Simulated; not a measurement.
The calculation used DFT PBE, scalar-relativistic, plane waves, PAW. The screen uses 420 eV, coarse Γ-centred meshes (up to 0.6 Å⁻¹ on the start cell), Gaussian smearing of 0.2 eV, tolerances of 0.08 eV/Å and 0.8 GPa and 16 steps at most, with the symmetry of each start kept. No spin polarisation. Energies are free energies per atom, good to about 0.1 eV/atom between metallic cells, end volumes are rough, and groups of ends are read at 0.1 Å.

Two trial cells of NaHf₃NbBi₃, not yet relaxed:

A.

```cif
data_structure
_symmetry_space_group_name_H-M 'P4/mmm'
_symmetry_Int_Tables_number 123
_cell_length_a 3.6255
_cell_length_b 3.6255
_cell_length_c 11.6239
_cell_angle_alpha 90.000
_cell_angle_beta 90.000
_cell_angle_gamma 90.000
_cell_volume 152.78
loop_
_atom_site_label
_atom_site_type_symbol
_atom_site_symmetry_multiplicity
_atom_site_Wyckoff_symbol
_atom_site_fract_x
_atom_site_fract_y
_atom_site_fract_z
_atom_site_occupancy
Na1 Na 1 c 0.50000 0.50000 0.00000 1
Hf1 Hf 2 h 0.50000 0.50000 0.26817 1
Hf2 Hf 1 b 0.00000 0.00000 0.50000 1
Nb1 Nb 1 a 0.00000 0.00000 0.00000 1
Bi1 Bi 2 g 0.00000 0.00000 0.27111 1
Bi2 Bi 1 d 0.50000 0.50000 0.50000 1
```

B.

```cif
data_structure
_symmetry_space_group_name_H-M 'P4/mmm'
_symmetry_Int_Tables_number 123
_cell_length_a 3.9409
_cell_length_b 3.9409
_cell_length_c 11.3396
_cell_angle_alpha 90.000
_cell_angle_beta 90.000
_cell_angle_gamma 90.000
_cell_volume 176.11
loop_
_atom_site_label
_atom_site_type_symbol
_atom_site_symmetry_multiplicity
_atom_site_Wyckoff_symbol
_atom_site_fract_x
_atom_site_fract_y
_atom_site_fract_z
_atom_site_occupancy
Na1 Na 1 b 0.00000 0.00000 0.50000 1
Hf1 Hf 2 g 0.00000 0.00000 0.74999 1
Hf2 Hf 1 c 0.50000 0.50000 0.00000 1
Nb1 Nb 1 d 0.50000 0.50000 0.50000 1
Bi1 Bi 2 h 0.50000 0.50000 0.75442 1
Bi2 Bi 1 a 0.00000 0.00000 0.00000 1
```

Problem. Compare their energies before and after the relaxation.

Solution. As given, B is lower by 1.03 eV/atom. Relaxed, both fall into the same structure. A goes from P4/mmm at 19.1 Å³/atom to P4/mmm at 25.8 Å³/atom and gains 1.24 eV/atom. B goes from P4/mmm at 22.0 Å³/atom to P4/mmm at 26.0 Å³/atom and gains 0.21 eV/atom. The closest pair in A goes from Hf–Bi and Na–Nb at 2.56 Å to Nb–Bi at 2.86 Å. The closest pair in B goes from Hf–Bi at 2.78 Å to Nb–Bi at 2.85 Å. At the end, in A: around Na lie 4 Nb at 2.97 Å and 2 Hf at 2.97 Å; Hf on a site of symmetry 4mm has 5 Bi at 2.90–2.97 Å and 1 Na at 2.97 Å; around Nb lie 2 Bi at 2.86 Å and 4 Na at 2.97 Å; around Bi on a site of symmetry 4mm lie 1 Nb at 2.86 Å and 5 Hf at 2.97–3.02 Å; 2 more sites not described. The lowest end among all the guesses of this search lies 0.44 eV/atom under the better of the two.

These runs have no spin–orbit coupling, which can matter for Bi and Hf.

Timing: of two of the runs behind this (PBE cell relaxation; inputs of 8 atoms), the shorter needed 2 min of wall time and the longer 2.4 min, on one thread of Arm Neoverse V1. Launch command: `dft run input.yaml --threads 1 --pin off --max-ram 2560MiB --backend cpu --events-out ev --progress --plain --runs-dir out`. The hosts were shared, so the times are rough. The program was a development build.
